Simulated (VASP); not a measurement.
# Settings for Au: energy along a vibration (SMASS = -2)

Au, Fm-3m (no. 225), atoms displaced along the mode, 2 atoms in the cell. LDA, energy along a line of displacements; PAW potentials Au (LDA set). VASP 6.6.1.

Wanted: harmonic frequency within 1 %.

Space group without the displacement: Fm-3m (no. 225); Mode: transverse mode at X.

POSCAR of the starting run:
```
Au
1.0
    2.0350000000      2.0350000000      0.0000000000
   -2.0350000000      2.0350000000      0.0000000000
    0.0000000000      0.0000000000      4.0700000000
Au
2
Direct
   -0.0098280098      0.0098280098      0.0000000000
    0.5098280098      0.4901719902      0.5000000000

    0.0100000000   0.0000000000   0.0000000000
   -0.0100000000   0.0000000000   0.0000000000
```

The series start from k mesh: 7 × 7 × 5; Cutoff (eV): 300; Step along the mode (Å): 0.02; Precision and projection: Accurate, reciprocal space. Each series keeps the choices made before it, and each single choice may use up half of a tolerance.

## k mesh

| k mesh | Harmonic frequency (THz) | Time (s) |
|---|---|---|
| 3 × 3 × 2 | 2.58 | 7.5 |
| 4 × 4 × 3 | 2.636 | 11 |
| 5 × 5 × 4 | 2.705 | 17 |
| 7 × 7 × 5 | 2.53 | 34 |
| 8 × 8 × 6 | 2.482 | 48 |
| 10 × 10 × 8 | 2.523 | 104 |
| 13 × 13 × 10 (reference) | 2.518 | 225 |

Chosen: 10 × 10 × 8, the loosest value from which every tighter one stays within half of the tolerance.

## Cutoff (eV)

| Cutoff (eV) | Harmonic frequency (THz) | Time (s) |
|---|---|---|
| 170 | 2.519 | 82 |
| 200 | 2.425 | 144 |
| 230 | 2.497 | 110 |
| 270 | 2.516 | 105 |
| 300 | 2.523 | 104 |
| 350 (reference) | 2.529 | 228 |

Chosen: 270.

## Precision and projection

| Precision and projection | Harmonic frequency (THz) |
|---|---|
| Accurate, reciprocal space | 2.509 |
| Normal, reciprocal space | 2.509 |
| Normal, Auto | 2.519 |

Chosen: Accurate, reciprocal space.

Also changed on the way: Step along the mode (Å): 0.08.

## All choices together

| Input | Harmonic frequency (THz) | Time (s) |
|---|---|---|
| defaults on a coarse mesh (naive) | 2.555 | 3.6 |
| chosen settings | 2.509 | 114 |
| reference settings throughout | 2.523 | 370 |

The tolerance is met.

## The input

INCAR:
```
SYSTEM = Au
  GGA = CA
  PREC = Accurate
  ENCUT = 270
  EDIFF = 1E-7
  ALGO = Normal
  LREAL = .False.
  LASPH = .True.
  ISMEAR = 1
  SIGMA = 0.15
  ISYM = 0
  LWAVE = .False.
  LCHARG = .False.
  IBRION = 0
  SMASS = -2
  POTIM = 1
  NSW = 9
  NELMIN = 4
  IWAVPR = 11
  KPAR = 2
```

KPOINTS:
```
Automatic mesh
0
Gamma
  10 10 8
  0 0 0
```

POSCAR:
```
Au
1.0
    2.0350000000      2.0350000000      0.0000000000
   -2.0350000000      2.0350000000      0.0000000000
    0.0000000000      0.0000000000      4.0700000000
Au
2
Direct
   -0.0393120393      0.0393120393      0.0000000000
    0.5393120393      0.4606879607      0.5000000000

    0.0400000000   0.0000000000   0.0000000000
   -0.0400000000   0.0000000000   0.0000000000
```

Commands:
```
cat potpaw_LDA.64/Au/POTCAR > POTCAR
mpirun -np 2 vasp_std > vasp.out
```

The chosen input took VASP 6.6.1 114 s on 2 cores (Intel Xeon Platinum 8259CL @ 2.50GHz (Skylake/Cascade Lake)), a shared host.

## An input that fails: POTIM multiplies the typed steps tenfold

It runs to its end, but against the unchanged starting input it is off by 1649 % in the harmonic frequency.

Changes against the starting input:
```
- POTIM = 1
+ POTIM = 10
```
